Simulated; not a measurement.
All numbers below come from an electronic-structure code, DFT PBE, scalar-relativistic, plane waves, PAW. All cells share a 420 eV cutoff and Γ-centred k meshes spaced about 0.3 Å⁻¹ or finer (0.25 for metals, 2π included). No spin polarisation.

All energies are static (0 K, no zero-point motion).

Two relaxed structures of MgGe3N:

A.

Space group R3m:H (No. 160). a = 6.939 Å, b = 6.939 Å, c = 6.440 Å, α = 90.00°, β = 90.00°, γ = 120.00°
```csv
atom,site,symmetry,x,y,z
Mg,3a,3m,0.0000,0.0000,0.9238
Ge,9b,.m,0.3108,0.1554,0.5301
N,3a,3m,0.0000,0.0000,0.6109
```

B.

Space group P3m1 (No. 156). a = 3.578 Å, b = 3.578 Å, c = 8.429 Å, α = 90.00°, β = 90.00°, γ = 120.00°
| atom | site | symmetry | x | y | z |
| --- | --- | --- | --- | --- | --- |
| Mg | 1a | 3m. | 0.0000 | 0.0000 | 0.0266 |
| Ge | 1b | 3m. | 0.3333 | 0.6667 | 0.3085 |
| Ge | 1c | 3m. | 0.6667 | 0.3333 | 0.5103 |
| Ge | 1a | 3m. | 0.0000 | 0.0000 | 0.6927 |
| N | 1b | 3m. | 0.3333 | 0.6667 | 0.0929 |

Question: Which is lower in energy, and by how much?

Answer: B is lower, by 164 meV/atom. A has space group R3m (No. 160), 17.9 Å³/atom and no gap on its mesh; B has space group P3m1 (No. 156), 18.7 Å³/atom and no gap. B holds Ge–Ge nets (shortest 2.58 Å); in A the shortest Ge–Ge distance is 2.95 Å, near bonding range too. The lower one is the more open, so pressure narrows the difference. In A, Mg has 1 N at 2.01 Å and 3 Ge at 2.77 Å; around Ge lie 1 N at 1.94 Å and 1 Mg at 2.77 Å; around N lie 3 Ge at 1.94 Å and 1 Mg at 2.01 Å. In B, Mg is surrounded by 3 N at 2.14 Å and 1 Ge at 2.81 Å; Ge on its first site has 1 N at 1.82 Å and 3 Ge at 2.68 Å; around N lie 1 Ge at 1.82 Å and 3 Mg at 2.14 Å; 2 more sites not described. Both come from trial cells of a structure search.

With atoms moved at random, B ended within 5 meV/atom of its own energy, in a cell of lower symmetry. Other cells relaxed within their symmetry can be saddle points.

Wall-clock times, where recorded: PBE cell relaxation (2 runs, 5 atoms), 45 s to 3.8 min each on one thread; PBE phonon run, 12 min on 3 threads. They ran on Intel Xeon at 2.5 GHz (Skylake/Cascade Lake). Launch command of the longest: `dft run input.yaml --threads 3 --pin off --max-ram 7680MiB --backend cpu --events-out ev --progress --plain --runs-dir out`. The times give a sense of scale, and aren't a controlled comparison. The hosts were shared with other jobs. The program was a development build.
